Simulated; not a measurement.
**MgH12SO9 — 17O NMR of the central transition**

Cell: a refined structure from the COD, its atoms then relaxed with PBE in this cell.

```cif
data_MgH12SO9
_symmetry_space_group_name_H-M 'R3:H'
_symmetry_Int_Tables_number 146
_cell_length_a 8.8375
_cell_length_b 8.8375
_cell_length_c 9.0829
_cell_angle_alpha 90.000
_cell_angle_beta 90.000
_cell_angle_gamma 120.000
loop_
_atom_site_label
_atom_site_type_symbol
_atom_site_symmetry_multiplicity
_atom_site_Wyckoff_symbol
_atom_site_fract_x
_atom_site_fract_y
_atom_site_fract_z
Mg Mg 3 a 0.0000 0.0000 0.9979
H2 H 9 b 0.0356 0.4795 0.5048
H5 H 9 b 0.1272 0.3627 0.5011
H8 H 9 b 0.1584 0.1813 0.2502
H11 H 9 b 0.9181 0.6513 0.4556
S S 3 a 0.0000 0.0000 0.5030
O15 O 9 b 0.1294 0.1795 0.4308
O18 O 9 b 0.1336 0.4685 0.5449
O21 O 9 b 0.8590 0.5233 0.4768
```

One atom of each set is listed; the run and its k-mesh use a cell of 23 atoms with edges of 5.93, 5.93, 5.93 Å.

Method: Kohn–Sham DFT, PBE, plane waves and PAW, scalar-relativistic, 420 eV cutoff, Γ-centred 3×3×3 k-points, fixed occupations.

17O has I = 5/2 and Q = -25.58 mb (Pyykkö 2018); at 18.8 T its Larmor frequency is ν₀ = 108.6 MHz. Only the quadrupole interaction is simulated: positions count from each site's isotropic chemical shift, and shift anisotropy, dipolar and J coupling are left out.

Q: What does the 17O spectrum (static powder) show for each site?

A: 

```tsv
site	first shell	C_Q (MHz)	η	P_Q (MHz)	δ_QIS (ppm)	breadth (kHz)
O15	1 S at 1.56 Å; also 3 H at 1.66–1.75 Å	-7.63	0.06	7.63	-29.7	17.7
O18	2 H at 0.99 Å, 1 Mg at 2.07 Å	8.80	0.68	9.45	-45.5	36.0
O21	2 H at 1.00–1.01 Å, 1 Mg at 2.15 Å; also 1 H at 1.80 Å	7.09	0.77	7.77	-30.7	24.7
```

δ_QIS = −(ν_Q²/30ν₀²)[I(I+1) − 3/4](1 + η²/3) × 10⁶ ppm with ν_Q = 3|C_Q|/[2I(2I−1)]; it falls as 1/B₀² in ppm, and the breadth as 1/B₀ in kHz.

At O15 V_zz points along its bond to S (within 2°). At O18 V_zz stands upright on the plane through its three neighbours (within 5°).

Cost: the run behind this (23 atoms in its input) took 88 s on one thread of Intel Xeon Platinum 8488C (Sapphire Rapids). Command: `dft run input.yaml --threads 1 --pin off --max-ram 2560MiB --backend cpu --events-out ev --progress --plain --runs-dir out`. The host was shared, so the time is rough. The program was a development build.
